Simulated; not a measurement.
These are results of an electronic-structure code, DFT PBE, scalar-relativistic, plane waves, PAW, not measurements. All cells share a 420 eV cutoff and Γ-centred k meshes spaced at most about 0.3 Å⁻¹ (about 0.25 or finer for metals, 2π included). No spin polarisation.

The zero of energy is the elements' standard structures at the same level; no fitted shifts are applied.

All energies are static (0 K, no zero-point motion). Only the structures computed here compete, so a lower one can exist. The reference form of S is held partly by dispersion forces, which this level lacks.

A search for Zn2S gave 15 distinct relaxed structures. Coordination counts S atoms around Zn (those within 1.25 times the shortest such distance or 1.15 times the sum of covalent radii, 1.27 where that leaves under three; a plus sign parts nearer from farther groups; the shortest distance is added where it exceeds 1.18 times the sum of covalent radii; a slash parts the counts of unlike sites). Cells relaxed within their symmetry can be saddle points.

**Question.** Which structure of Zn2S came out lowest?

**Answer.** The one with space group C2 (No. 5), reached from: a relaxed cell, shaken at random and relaxed again. It has a = 5.320 Å, b = 5.261 Å, c = 12.846 Å, β = 96.8°, 19.8 Å³/atom, no gap on the mesh. Zn on its first site is surrounded by 4 S at 2.34–2.35 Å and 12 Zn at 3.74–3.99 Å; Zn on its second site is surrounded by 6 Zn at 2.57–2.69 Å and 1 Zn at 2.85 Å; Zn on its third site has 2 S at 2.37–2.38 Å and 3 Zn at 2.67–2.69 Å; around S on a site of symmetry 2 lie 4 Zn at 2.34 Å; 1 more site not described. Its energy over the elements is −0.41 eV/atom. A negative formation energy is needed for stability but isn't enough: competing phases decide. An observed structure of this formula, if there is one, may be missing.

```cif
data_structure
_symmetry_space_group_name_H-M 'P 1'
_symmetry_Int_Tables_number 1
_cell_length_a 3.7408
_cell_length_b 3.7408
_cell_length_c 12.8464
_cell_angle_alpha 94.851
_cell_angle_beta 94.851
_cell_angle_gamma 89.358
_cell_volume 178.48
loop_
_atom_site_label
_atom_site_type_symbol
_atom_site_fract_x
_atom_site_fract_y
_atom_site_fract_z
_atom_site_occupancy
Zn1 Zn 0.01663 0.42042 0.89009 1
Zn2 Zn 0.57958 0.98337 0.10991 1
Zn3 Zn 0.87322 0.66502 0.52028 1
Zn4 Zn 0.33498 0.12678 0.47972 1
Zn5 Zn 0.14730 0.58779 0.33477 1
Zn6 Zn 0.41221 0.85270 0.66523 1
S1 S 0.04803 0.95197 0.00000 1
S2 S 0.61311 0.51571 0.22065 1
S3 S 0.48429 0.38689 0.77935 1
```

**Question.** How much higher is the P3m1 structure with 20.0 Å³/atom and coordination Zn 1/3/4/3+3 from 3.4 Å (reached from: a relaxed cell, shaken at random and relaxed again)?

**Answer.** 80 meV/atom. It has no gap on its mesh.

**Question.** How much higher is the P4/nmm structure with 18.3 Å³/atom and coordination Zn 4 from 3.4 Å/5 (reached from: Cu2Sb type (P4/nmm))?

**Answer.** 236 meV/atom. It has no gap on its mesh.

Some structure types and database cells were kept out of the candidates from the start, so a known form may be missing.
